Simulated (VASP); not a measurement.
# ZnH6 (Pm-3m) in VASP: further runs

The runs below take ZnH6 through single point, relaxation of cell and atoms, with PBE.

Program: VASP 6.6.1. These are calculated values, not measurements. Logs are shortened: lines on timing, memory, paths and dates and some standing lists are left out, and cuts for length are marked.

**1. The cell of the first run**

The structure is cubic, space group Pm-3m (No. 221). The conventional cell has a = 5.739 Å, b = 5.739 Å, c = 5.739 Å, α = 90.00°, β = 90.00°, γ = 90.00°. Zn (site symmetry m-3m) is surrounded by 24 H at 4.08 Å. H (site symmetry 4mm) is surrounded by 1 H at 0.75 Å.

The cell was built by a generator and needn't be a form met in nature.

**2. Single point, PBE (species swapped into the EuB6 type (Pm-3m, No. 221))**

File INCAR:

```
SYSTEM = ZnH6
  PREC = Accurate
  ENCUT = 520
  EDIFF = 1E-7
  ISMEAR = 0
  SIGMA = 0.02
  LREAL = .FALSE.
  LASPH = .TRUE.
  NELM = 100
  ALGO = Normal
  ISIF = 2
  LWAVE = .FALSE.
  LCHARG = .TRUE.
  GGA = PE
  LELF = .TRUE.
  LVHAR = .TRUE.
  NBANDS = 18
```

File KPOINTS:

```
regular mesh
0
G
  4 4 4
  0 0 0
```

File POSCAR:

```
ZnH6
1.0
    5.7388281565      0.0000000000      0.0000000000
    0.0000000000      5.7388281565      0.0000000000
    0.0000000000      0.0000000000      5.7388281565
Zn H
1 6
Direct
    0.0000000000      0.0000000000      0.0000000000
    0.0653654768      0.5000000000      0.5000000000
    0.5000000000      0.0653654768      0.5000000000
    0.9346345232      0.5000000000      0.5000000000
    0.5000000000      0.9346345232      0.5000000000
    0.5000000000      0.5000000000      0.0653654768
    0.5000000000      0.5000000000      0.9346345232
```

Potentials or basis: VASP PAW PBE potentials, release 64 (Zn, H).

On the command line:

```bash
$ cat potpaw_PBE.64/Zn/POTCAR potpaw_PBE.64/H/POTCAR > POTCAR
$ mpirun -np 1 vasp_std > vasp.out
```

OUTCAR:

```text
SYSTEM = ZnH6
   PREC = Accurate
   ENCUT = 520
   EDIFF = 1E-7
   ISMEAR = 0
   LREAL = .FALSE.
   LASPH = .TRUE.
   NELM = 100
   ISIF = 2
   GGA = PE

 ion  position               nearest neighbor table
   1  0.000  0.000  0.000-
   2  0.065  0.500  0.500-   4 0.75
   3  0.500  0.065  0.500-   5 0.75
   4  0.935  0.500  0.500-   2 0.75
   5  0.500  0.935  0.500-   3 0.75
   6  0.500  0.500  0.065-   7 0.75
   7  0.500  0.500  0.935-   6 0.75

  LATTYP: Found a simple cubic cell.
 ALAT       =     5.7388281565

  Lattice vectors:

 A1 = (   5.7388281565,   0.0000000000,   0.0000000000)
 A2 = (   0.0000000000,   5.7388281565,   0.0000000000)
 A3 = (   0.0000000000,   0.0000000000,   5.7388281565)

Analysis of symmetry for initial positions (statically):
=====================================================================
 Subroutine PRICEL returns:
 Original cell was already a primitive cell.

 Routine SETGRP: Setting up the symmetry group for a
 simple cubic supercell.

 Subroutine GETGRP returns: Found 48 space group operations
 (whereof 48 operations were pure point group operations)
 out of a pool of 48 trial point group operations.

The static configuration has the point symmetry O_h .

Analysis of symmetry for dynamics (positions and initial velocities):
=====================================================================
 Subroutine PRICEL returns:
 Original cell was already a primitive cell.

 Routine SETGRP: Setting up the symmetry group for a
 simple cubic supercell.

 Subroutine GETGRP returns: Found 48 space group operations
 (whereof 48 operations were pure point group operations)
 out of a pool of 48 trial point group operations.

The dynamic configuration has the point symmetry O_h .

 Subroutine INISYM returns: Found 48 space group operations
 (whereof 48 operations are pure point group operations),
 and found     1 'primitive' translations

----------------------------------------------------------------------------------------

                                     Primitive cell

  volume of cell :     189.0034

  direct lattice vectors                    reciprocal lattice vectors
     5.738828157  0.000000000  0.000000000     0.174251602  0.000000000  0.000000000
     0.000000000  5.738828157  0.000000000     0.000000000  0.174251602  0.000000000
     0.000000000  0.000000000  5.738828157     0.000000000  0.000000000  0.174251602
[... 84 lines left out ...]
   NFREE  =      0    steps in history (QN), initial steepest desc. (CG)
   ISIF   =      2    stress and relaxation
   ISYM   =      2    0-nonsym 1-usesym 2-fastsym
   POTIM  = 0.5000    time-step for ionic-motion
   TEBEG  =    0.0;   TEEND  =   0.0 temperature during run
   PSTRESS=    0.0 pullay stress
   NELECT =      18.0000    total number of electrons
   NUPDOWN=      -1.0000    fix difference up-down
   EMIN   =  10.00;   EMAX   =-10.00  energy-range for DOS
   EFERMI =   0.00;   METHOD = LEGACY
   ISMEAR =     0;   SIGMA  =   0.02  broadening in eV -4-tet -1-fermi 0-gaus
   EFERMI_NEDOS =   21; number of points for ismear=-14 and -15
   IALGO  =     38    algorithm
   IMIX   =      4    mixing-type and parameters
     AMIX     =   0.40;   BMIX     =  1.00
     AMIX_MAG =   1.60;   BMIX_MAG =  1.00
  volume/ion in A,a.u.               =      27.00       182.21
  Fermi-wavevector in a.u.,A,eV,Ry     =   0.747611  1.412780  7.604602  0.558922
  Thomas-Fermi vector in A             =   1.843706
   LORBIT       =      0    0 simple, 1 ext, 2 COOP (PROOUT), +10 PAW based schemes
   GGA     = PE    functional components
   LHFCALC =     F    Hartree Fock is set to
   AEXX    =    0.0000 exact exchange contribution
   IVDW    =     0    specifies the selected vdW correction
   LEPSILON=     F    determine dielectric tensor
   LRPA    =     F    only Hartree local field effects (RPA)
 non-spin polarized calculation
 Gauss-broadening in eV      SIGMA  =   0.02
  energy-cutoff  :      520.00
  volume of cell :      189.00
 maximum number of plane-waves:      5112
 NGX is ok and might be reduce to    48
   NGX = 21   NGY = 21   NGZ = 21

 number of electron      17.9999985 magnetization

 Free energy of the ion-electron system (eV)
  ---------------------------------------------------
  ext. energy  EPLUGINS =         0.00000000
  ---------------------------------------------------
  free energy    TOTEN  =       -20.37662623 eV

  energy without entropy =      -20.37662623  energy(sigma->0) =      -20.37662623

 E-fermi :  -4.4492     XC(G=0):  -4.5178

 val. band max:       -4.5732572486   @ k =   0.5000   0.5000   0.5000
 cond. band min:      -0.4308420657   @ k =   0.5000   0.5000   0.5000
 fundamental gap:      4.1424151829
 Fermi energy:        -4.4491910032

 k-point     1 :       0.0000    0.0000    0.0000
  band No.  band energies     occupation
      1      -9.6367      2.00000
      2      -9.1847      2.00000
      3      -9.1847      2.00000
      4      -8.8902      2.00000
      5      -8.8902      2.00000
      6      -8.8902      2.00000
[... 187 lines left out ...]
      5      -8.8886      2.00000
      6      -8.8807      2.00000
[... 10 lines left out ...]
     17       4.7036      0.00000
     18       4.7036      0.00000

------------------------ aborting loop because EDIFF is reached ----------------------------------------

  FORCE on cell =-STRESS in cart. coord.  units (eV):
  Direction    XX          YY          ZZ          XY          YZ          ZX
  --------------------------------------------------------------------------------------
  -------------------------------------------------------------------------------------
  Total       -0.0538339     -0.0538339     -0.0538339      0.0000000     -0.0000000      0.0000000
  in kB       -0.4563484     -0.4563484     -0.4563484      0.0000000     -0.0000000      0.0000000
  external PRESSURE =      -0.4563484 kB  Pullay stress =       0.0000000 kB

 VOLUME and BASIS-vectors are now :
 -----------------------------------------------------------------------------
  energy-cutoff  :      520.00
  volume of cell :      189.00
      direct lattice vectors                 reciprocal lattice vectors
     5.738828157  0.000000000  0.000000000     0.174251602  0.000000000  0.000000000
     0.000000000  5.738828157  0.000000000     0.000000000  0.174251602  0.000000000
     0.000000000  0.000000000  5.738828157     0.000000000  0.000000000  0.174251602

 POSITION                                       TOTAL-FORCE (eV/Angst)
 -----------------------------------------------------------------------------------
      0.00000      0.00000      0.00000        -0.000000      0.000000      0.000000
      0.37512      2.86941      2.86941        -0.011653      0.000000     -0.000000
      2.86941      0.37512      2.86941        -0.000000     -0.011653     -0.000000
      5.36371      2.86941      2.86941         0.011653      0.000000      0.000000
      2.86941      5.36371      2.86941        -0.000000      0.011653     -0.000000
      2.86941      2.86941      0.37512        -0.000000      0.000000     -0.011653
      2.86941      2.86941      5.36371        -0.000000     -0.000000      0.011653
 -----------------------------------------------------------------------------------
    total drift:                                0.000000      0.000000      0.000000

  FREE ENERGIE OF THE ION-ELECTRON SYSTEM (eV)
  ---------------------------------------------------
  free  energy   TOTEN  =       -20.3766262328 eV

  energy  without entropy=      -20.3766262328  energy(sigma->0) =      -20.37662623
```

stdout:

```text
POSCAR found type information on POSCAR ZnH
 POSCAR found :  2 types and       7 ions
 scaLAPACK will be used
 LDA part: xc-table for (Slater+PW92), standard interpolation
 POSCAR, INCAR and KPOINTS ok, starting setup
 FFT: planning ... GRIDC
 FFT: planning ... GRID_SOFT
 FFT: planning ... GRID
 WAVECAR not read
 entering main loop
```

Run time: 31 s. Hardware: 1 thread of Intel Xeon 6975P-C (Granite Rapids), shared host; peak memory 0.32 GiB.

What came out:

| Item | Value |
| --- | --- |
| Free energy | -20.3766 eV |
| Pressure | 0.0 GPa |
| Largest force | 0.012 eV/Å |
| Band gap on the k mesh | 4.14 eV, direct |

Forces in eV/Å, atoms in the order of the input:
```
Zn   0.000  0.000  0.000
H   -0.012  0.000  0.000
H    0.000 -0.012  0.000
H    0.012  0.000  0.000
H    0.000  0.012  0.000
H    0.000  0.000 -0.012
H    0.000  0.000  0.012
```

A k mesh can miss the band edges.

**3. Relaxation of cell and atoms, PBE (species swapped into the EuB6 type (Pm-3m, No. 221))**

File INCAR:

```
SYSTEM = ZnH6
PREC = Accurate
ENCUT = 600
EDIFF = 1E-6
ISMEAR = 0
SIGMA = 0.02
LREAL = .False.
LASPH = .True.
NELM = 60
ALGO = Normal
ISIF = 3
LWAVE = .False.
LCHARG = .False.
GGA = PE
IBRION = 2
NSW = 100
EDIFFG = -0.01
```

File KPOINTS:

```
regular mesh
0
Gamma
  4 4 4
  0 0 0
```

File POSCAR:

```
ZnH6
1.0
    5.5645161117      0.0000000000      0.0000000000
    0.0000000000      5.5645161117      0.0000000000
    0.0000000000      0.0000000000      5.5645161117
Zn H
1 6
Direct
    0.0000000000      0.0000000000      0.0000000000
    0.0674087307      0.5000000000      0.5000000000
    0.5000000000      0.0674087307      0.5000000000
    0.9325912693      0.5000000000      0.5000000000
    0.5000000000      0.9325912693      0.5000000000
    0.5000000000      0.5000000000      0.0674087307
    0.5000000000      0.5000000000      0.9325912693
```

Potentials or basis: VASP PAW PBE potentials, release 64 (Zn, H).

On the command line:

```bash
$ cat potpaw_PBE.64/Zn/POTCAR potpaw_PBE.64/H/POTCAR > POTCAR
$ mpirun -np 1 vasp_std > vasp.out
```

Wall time 4.2 min (1 thread of Intel Xeon 6975P-C (Granite Rapids), shared host); peak memory 0.32 GiB.

The run converged. Its results:

* Free energy: -20.3778 eV
* Relaxed volume: 27.18 Å³/atom
* Relaxed cell: a = 5.752 Å, b = 5.752 Å, c = 5.752 Å, α = 90.00°, β = 90.00°, γ = 90.00°
* Space group after relaxing (to 0.05 Å): Pm-3m (No. 221)
* Energy gained by relaxing: 0.4 meV/atom
* Ionic steps: 23
* Pressure after relaxing: 0.0 GPa
* Largest force after relaxing: 0.005 eV/Å
* Band gap on the k mesh: 4.15 eV, direct

Forces on the atoms (eV/Å):
```
Zn   0.000  0.000  0.000
H   -0.005  0.000  0.000
H    0.000 -0.005  0.000
H    0.005  0.000  0.000
H    0.000  0.005  0.000
H    0.000  0.000 -0.005
H    0.000  0.000  0.005
```

The path:
```
step  energy change (eV)  largest force (eV/Å)  pressure (GPa)  volume (Å³)
   1              0.0000                0.0197            0.04       172.30
   2              0.0000                0.0390            0.08       172.44
   3              0.0000                0.0113            0.07       172.37
   4             -0.0001                0.0165            0.07       172.55
   5             -0.0003                0.0323            0.07       173.09
   6             -0.0005                0.0637            0.09       174.17
   7             -0.0006                0.1271            0.13       176.33
   8             -0.0006                0.1268            0.12       176.37
   9             -0.0007                0.1263            0.12       176.46
  10             -0.0007                0.1249            0.12       176.66
  11             -0.0008                0.1223            0.12       177.05
  12             -0.0011                0.1170            0.11       177.83
  13             -0.0015                0.1057            0.09       179.40
  14             -0.0021                0.0848            0.08       182.57
  15             -0.0025                0.0466            0.04       189.02
  16             -0.0005                0.0175           -0.05       202.38
  17             -0.0023                0.0368            0.00       192.28
  18             -0.0024                0.0465            0.02       190.62
  19             -0.0024                0.0479            0.03       190.33
  20             -0.0025                0.0175            0.02       189.67
  21             -0.0025                0.0181            0.00       189.68
  22             -0.0025                0.0124            0.00       189.83
  23             -0.0025                0.0049           -0.02       190.27
```

Final structure:
```cif
data_structure
_symmetry_space_group_name_H-M 'P 1'
_symmetry_Int_Tables_number 1
_cell_length_a 5.7516
_cell_length_b 5.7516
_cell_length_c 5.7516
_cell_angle_alpha 90.000
_cell_angle_beta 90.000
_cell_angle_gamma 90.000
_cell_volume 190.27
loop_
_atom_site_label
_atom_site_type_symbol
_atom_site_fract_x
_atom_site_fract_y
_atom_site_fract_z
_atom_site_occupancy
Zn1 Zn 0.00000 0.00000 0.00000 1
H1 H 0.06519 0.50000 0.50000 1
H2 H 0.50000 0.06519 0.50000 1
H3 H 0.93481 0.50000 0.50000 1
H4 H 0.50000 0.93481 0.50000 1
H5 H 0.50000 0.50000 0.06519 1
H6 H 0.50000 0.50000 0.93481 1
```

Levels at points of the mesh, in eV from the valence-band top:
| k point | band 6 | band 7 | band 8 | band 9 | band 10 | band 11 | band 12 | band 13 |
| --- | --- | --- | --- | --- | --- | --- | --- | --- |
| (0.00, 0.00, 0.00) | -4.32 | -4.31 | -4.31 | -0.15 | 4.82 | 4.82 | 4.82 | 7.23 |
| (0.50, 0.00, 0.00) | -4.32 | -4.32 | -4.31 | -0.19 | 4.48 | 5.38 | 5.38 | 6.33 |
| (0.50, 0.50, 0.00) | -4.32 | -4.31 | -4.31 | -0.15 | 4.41 | 4.41 | 4.88 | 5.70 |
| (0.50, 0.50, 0.50) | -4.31 | -4.31 | -4.31 | 0.00 | 4.15 | 4.15 | 4.15 | 4.27 |

**4. Single point, PBE (species swapped into the EuB6 type (Pm-3m, No. 221))**

File INCAR:

```
SYSTEM = ZnH6
PREC = Accurate ; ENCUT = 520
EDIFF = 1E-7 ; ISMEAR = 0
SIGMA = 0.02 ; LREAL = .False.
LASPH = .True. ; NELM = 60
ALGO = Normal ; ISIF = 2
LWAVE = .False. ; LCHARG = .False.
GGA = PE ; NBANDS = 18
```

KPOINTS is that of step 3.

File POSCAR:

```
ZnH6
1.0
    5.7388281565      0.0000000000      0.0000000000
    0.0000000000      5.7388281565      0.0000000000
    0.0000000000      0.0000000000      5.7388281565
Zn H
1 6
Direct
    0.0000000000      0.0000000000      0.0000000000
    0.0653654768      0.5000000000      0.5000000000
    0.5000000000      0.0653654768      0.5000000000
    0.9346345232      0.5000000000      0.5000000000
    0.5000000000      0.9346345232      0.5000000000
    0.5000000000      0.5000000000      0.0653654768
    0.5000000000      0.5000000000      0.9346345232
```

On the command line:

```bash
$ cat potpaw_PBE.64/Zn/POTCAR potpaw_PBE.64/H/POTCAR > POTCAR
$ mpirun -np 1 vasp_std > vasp.out
```

Wall time 28 s (1 thread of Intel Xeon 6975P-C (Granite Rapids), shared host); peak memory 0.32 GiB.

The run converged. Its results:

```yaml
Free_energy: -20.3766 eV
Pressure: 0.0 GPa
Largest_force: 0.012 eV/Å
Band_gap_on_the_k_mesh: 4.14 eV, direct
```

Forces on the atoms (eV/Å):
```
Zn   0.000  0.000  0.000
H   -0.012  0.000  0.000
H    0.000 -0.012  0.000
H    0.012  0.000  0.000
H    0.000  0.012  0.000
H    0.000  0.000 -0.012
H    0.000  0.000  0.012
```

Levels at points of the mesh, in eV from the valence-band top:
| k point | band 6 | band 7 | band 8 | band 9 | band 10 | band 11 | band 12 | band 13 |
| --- | --- | --- | --- | --- | --- | --- | --- | --- |
| (0.00, 0.00, 0.00) | -4.32 | -4.31 | -4.31 | -0.15 | 4.82 | 4.82 | 4.82 | 7.25 |
| (0.50, 0.00, 0.00) | -4.32 | -4.32 | -4.31 | -0.19 | 4.48 | 5.38 | 5.38 | 6.33 |
| (0.50, 0.50, 0.00) | -4.32 | -4.32 | -4.31 | -0.15 | 4.41 | 4.41 | 4.87 | 5.70 |
| (0.50, 0.50, 0.50) | -4.31 | -4.31 | -4.31 | 0.00 | 4.14 | 4.14 | 4.14 | 4.25 |

**5. Relaxation of cell and atoms, PBE (species swapped into the EuB6 type (Pm-3m, No. 221))**

File INCAR:

```
ALGO = Normal ; EDIFF = 1E-6
EDIFFG = -0.01 ; ENCUT = 600
GGA = PE ; IBRION = 2
ISIF = 3 ; ISMEAR = 0
LASPH = True ; LCHARG = False
LREAL = False ; LWAVE = False
NELM = 100 ; NSW = 100
PREC = Accurate ; SIGMA = 0.02
```

File KPOINTS:

```
k-points
0
Gamma
  4 4 4
```

POSCAR is that of step 4.

On the command line:

```bash
$ cat potpaw_PBE.64/Zn/POTCAR potpaw_PBE.64/H/POTCAR > POTCAR
$ mpirun -np 1 vasp_std > vasp.out
```

It took 40 s on 1 thread of Intel Xeon 6975P-C (Granite Rapids), shared host; peak memory 0.33 GiB.

It converged, with:

| Quantity | Value |
| --- | --- |
| Free energy | -20.3816 eV |
| Energy gained by relaxing | 0.0 meV/atom |
| Ionic steps | 3 |
| Pressure after relaxing | 0.0 GPa |
| Band gap on the k mesh | 4.14 eV, direct |

Final structure:
```cif
data_structure
_symmetry_space_group_name_H-M 'P 1'
_symmetry_Int_Tables_number 1
_cell_length_a 5.7387
_cell_length_b 5.7387
_cell_length_c 5.7387
_cell_angle_alpha 90.000
_cell_angle_beta 90.000
_cell_angle_gamma 90.000
_cell_volume 188.99
loop_
_atom_site_label
_atom_site_type_symbol
_atom_site_fract_x
_atom_site_fract_y
_atom_site_fract_z
_atom_site_occupancy
Zn1 Zn 0.00000 0.00000 0.00000 1
H1 H 0.06532 0.50000 0.50000 1
H2 H 0.50000 0.06532 0.50000 1
H3 H 0.93468 0.50000 0.50000 1
H4 H 0.50000 0.93468 0.50000 1
H5 H 0.50000 0.50000 0.06532 1
H6 H 0.50000 0.50000 0.93468 1
```

Levels at points of the mesh, in eV from the valence-band top:
```csv
k point,band 6,band 7,band 8,band 9,band 10,band 11,band 12,band 13
"(0.00, 0.00, 0.00)",-4.32,-4.31,-4.31,-0.15,4.82,4.82,4.82,7.25
"(0.50, 0.00, 0.00)",-4.32,-4.32,-4.31,-0.19,4.48,5.38,5.38,6.33
"(0.50, 0.50, 0.00)",-4.32,-4.32,-4.31,-0.15,4.41,4.41,4.87,5.71
"(0.50, 0.50, 0.50)",-4.31,-4.31,-4.31,0.00,4.14,4.14,4.14,4.26
```
